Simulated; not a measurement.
A crystal relaxed with r2SCAN in a PAW code has space group Fm-3m (No. 225) and a = 6.257 Å.

| atom | site | x | y | z |
| --- | --- | --- | --- | --- |
| Zr | 4a | 0.0000 | 0.0000 | 0.0000 |
| Xx | 8c | 0.2500 | 0.7500 | 0.7500 |

The r2SCAN gap is indirect, 0.13 eV (X to Γ), below the direct gap of 0.22 eV at X. The HSE06 gap is indirect, 0.59 eV (X to Γ), below the direct gap of 0.64 eV at X. Meshes: r2SCAN 8×8×8, HSE06 6×6×6.

Question: Which element is Xx?
A. Se
B. Te
C. S
D. O

Answer: C. Xx is S: ZrS2 in the fluorite structure. Zr has 8 S at 2.71 Å; S has 4 Zr at 2.71 Å.

Values at 0 K without nuclear motion; spin polarisation is off, and the phase may be a hypothetical one.

The meshes of the hybrids are coarse, so their gaps aren't converged to the digits shown.

Cost: 6 timed runs behind this (inputs of 3 atoms) took 2.9 s to 5.1 min of wall time each (median 14 s), on 2 threads of AMD EPYC (Zen 3). The hosts were shared, so the times are rough. The program was a development build.
